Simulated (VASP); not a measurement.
# Ag: convergence, energy difference of two geometries

Ag, Im-3m (no. 229), 1 atom in the cell. AM05, energy difference of two geometries; PAW potentials Ag (PBE set). VASP 6.6.1.

Wanted: energy difference within 0.5 meV/atom.

What the run is for: energy difference; Second geometry: cell strained by -1.0% along z.

The series start from Plane-wave cutoff (eV): 320; Smearing width (eV): 0.03; k-point mesh: 15 × 15 × 15; Aspherical gradient terms in the spheres (LASPH): yes; Electronic algorithm: ALGO=Normal; Electronic threshold (eV): 1e-6. Each series keeps the choices made before it, and each single choice may use up half of a tolerance. Times cover all steps of a run.

## Plane-wave cutoff (eV)

| Plane-wave cutoff (eV) | Energy difference (meV/atom) |
|---|---|
| 200 | -12.33 |
| 250 | -7.32 |
| 290 | -7.72 |
| 320 | -7.71 |
| 380 | -7.75 |
| 440 | -7.80 |
| 520 | -7.82 |
| 620 (reference) | -7.84 |

Chosen: 290, the loosest value from which every tighter one stays within half of the tolerance.

## Smearing width (eV)

| Smearing width (eV) | Energy difference (meV/atom) |
|---|---|
| 0.15 | -7.56 |
| 0.1 | -7.58 |
| 0.07 | -7.63 |
| 0.05 | -7.68 |
| 0.03 | -7.72 |
| 0.02 (reference) | -7.70 |

Chosen: 0.15.

These runs use the 15 × 15 × 15 mesh, and narrower widths need denser meshes.

## k-point mesh

| k-point mesh | Energy difference (meV/atom) |
|---|---|
| 5 × 5 × 5 | -8.85 |
| 6 × 6 × 6 | -7.12 |
| 8 × 8 × 8 | -7.27 |
| 10 × 10 × 10 | -7.30 |
| 13 × 13 × 13 | -7.58 |
| 15 × 15 × 15 | -7.56 |
| 18 × 18 × 18 | -7.38 |
| 22 × 22 × 22 | -7.36 |
| 26 × 26 × 26 (reference) | -7.40 |

Chosen: 8 × 8 × 8.

## Aspherical gradient terms in the spheres (LASPH)

| Aspherical gradient terms in the spheres (LASPH) | Energy difference (meV/atom) | Time (s) |
|---|---|---|
| yes | -7.27 | 6.7 |
| no | -7.27 | 4.6 |

Chosen: yes; no would be accurate enough too and is faster here.

## Electronic algorithm

| Electronic algorithm | Energy difference (meV/atom) | Time (s) |
|---|---|---|
| ALGO=Normal | -7.27 | 6.7 |
| ALGO=Fast | -7.27 | 6.9 |
| ALGO=VeryFast | -7.27 | 7.8 |
| ALGO=All ISEARCH=1 | -7.27 | 10 |
| ALGO=All ISEARCH=0 | -7.27 | 10 |
| ALGO=Damped TIME=0.4 | -7.27 | 12 |
| ALGO=Damped TIME=0.1 | -7.27 | 18 |
| ALGO=Old Fast | -7.27 | 6.8 |

Chosen: ALGO=Normal; no other choice that stays within half of the tolerance saves 30 % of the time.

## Electronic threshold (eV)

| Electronic threshold (eV) | Energy difference (meV/atom) | Time (s) |
|---|---|---|
| 0.001 | -7.27 | 5.7 |
| 0.0001 | -7.27 | 5.8 |
| 1e-5 | -7.27 | 7.4 |
| 1e-6 | -7.27 | 6.7 |
| 1e-7 | -7.27 | 7.4 |
| 1e-8 (reference) | -7.27 | 8.5 |

Chosen: 0.001.

## All choices together

| Input | Energy difference (meV/atom) | Time (s) |
|---|---|---|
| the program's defaults (naive) | -6.93 | 2.1 |
| chosen settings | -7.27 | 5.7 |
| reference settings throughout | -7.53 | 184 |

The tolerance is met.

## The input

INCAR:
```
SYSTEM = Ag
GGA      = AM             ! functional
ISMEAR   = -1             ! smearing method
SIGMA    = 0.15           ! smearing width, eV
LWAVE    = .FALSE.        ! write WAVECAR
LCHARG   = .FALSE.        ! write CHGCAR
ISIF     = 2              ! what is computed and relaxed
PREC     = Accurate       ! precision mode
LASPH    = .TRUE.         ! aspherical terms in the spheres
LREAL    = .FALSE.        ! projectors in reciprocal space
ALGO     = Normal         ! electronic algorithm
EDIFF    = 0.001          ! SCF threshold, eV
NELM     = 120            ! most SCF steps
GGA_COMPAT= .FALSE.      
ENCUT    = 290            ! plane-wave cutoff, eV
```

KPOINTS:
```
Automatic mesh
0
Gamma
  8 8 8
  0 0 0
```

POSCAR.step1:
```
Ag
1.0
   -1.6556540000      1.6556540000      1.6556540000
    1.6556540000     -1.6556540000      1.6556540000
    1.6556540000      1.6556540000     -1.6556540000
Ag
1
Direct
    0.0000000000      0.0000000000      0.0000000000
```

POSCAR.step2:
```
Ag
1.0
   -1.6556540000      1.6556540000      1.6390974600
    1.6556540000     -1.6556540000      1.6390974600
    1.6556540000      1.6556540000     -1.6390974600
Ag
1
Direct
    0.0000000000      0.0000000000      0.0000000000
```

Commands (each step's output is kept before the next begins):
```
cat potpaw_PBE.64/Ag/POTCAR > POTCAR
cp POSCAR.step1 POSCAR
mpirun -np 1 vasp_std > vasp.out
cp POSCAR.step2 POSCAR
mpirun -np 1 vasp_std > vasp.out
```

The chosen input took VASP 6.6.1 5.7 s on 1 core (Intel Xeon Platinum 8259CL @ 2.50GHz (Skylake/Cascade Lake)), a shared host.

## An input that fails: cutoff far too low

It runs to its end, but against the unchanged starting input it is off by 3.98 meV/atom in the energy difference.

Changes against the starting input:
```
(all steps)
- NELM = 120
- ENCUT = 320
+ NELM = 96
+ ENCUT = 110
```
